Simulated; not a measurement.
Level of theory: DFT PBE, scalar-relativistic, plane waves, PAW. All cells share a 420 eV cutoff and Γ-centred k meshes spaced at most about 0.3 Å⁻¹ (about 0.25 or finer for metals, 2π included). No spin polarisation.

Temperature and zero-point effects are left out.

Compare these two cells of Be2ZnTe5, each relaxed at this level.

A.

```
CELL_PARAMETERS angstrom
4.08433 0.00000 0.00000
-2.04216 3.53713 0.00000
0.00000 0.00000 15.00908
ATOMIC_POSITIONS crystal
Be 0.00000 0.00000 0.19712
Be 0.66667 0.33333 0.65906
Zn 0.33333 0.66667 0.42494
Te 0.00000 0.00000 0.03040
Te 0.33333 0.66667 0.24675
Te 0.66667 0.33333 0.49556
Te 0.00000 0.00000 0.71188
Te 0.33333 0.66667 0.89529
```

B.

```
CELL_PARAMETERS angstrom
5.87025 0.00000 0.00000
0.00000 5.87025 0.00000
0.00000 0.00000 6.77980
ATOMIC_POSITIONS crystal
Be 0.50000 0.00000 0.50000
Be 0.00000 0.50000 0.50000
Zn 0.00000 0.00000 0.00000
Te 0.23255 0.23255 0.30417
Te 0.23255 0.76745 0.69583
Te 0.76745 0.23255 0.69583
Te 0.76745 0.76745 0.30417
Te 0.50000 0.50000 0.00000
```

Question: Which is lower in energy, and by how much?

Answer: A is lower, by 64 meV/atom. A has space group P3m1 (No. 156), 27.1 Å³/atom and no gap on its mesh; B has space group P-42m (No. 111), 29.2 Å³/atom and no gap. B holds Te–Te units of three or more atoms (shortest 3.03 Å); in A the shortest Te–Te distance is 3.11 Å, near bonding range too. In A, Be on its first site has 4 Te at 2.47–2.50 Å; around Zn lie 4 Te at 2.59–2.67 Å; around Te on its first site lie 1 Be at 2.50 Å and 3 Te at 3.11 Å; 5 more sites not described. In B, Be is surrounded by 4 Te at 2.47 Å; around Zn lie 4 Te at 2.82 Å; around Te on a site of symmetry m lie 2 Be at 2.47 Å, 1 Zn at 2.82 Å and 1 Te at 3.03 Å; 1 more site not described. Both come from invented guesses. The lowest form computed isn't among them: it has space group I4/m (No. 87), 25.5 Å³/atom and lies 69 meV/atom below the best shown.

Weakly bound directions are ill-defined at this level, which has no dispersion term (P3m1), and this can change margins and order among such cells. These runs have no spin–orbit coupling, which can matter for Te. Cells relaxed within their symmetry can be saddle points. Some structure types and database cells were kept out of the candidates from the start, so a known form may be missing.
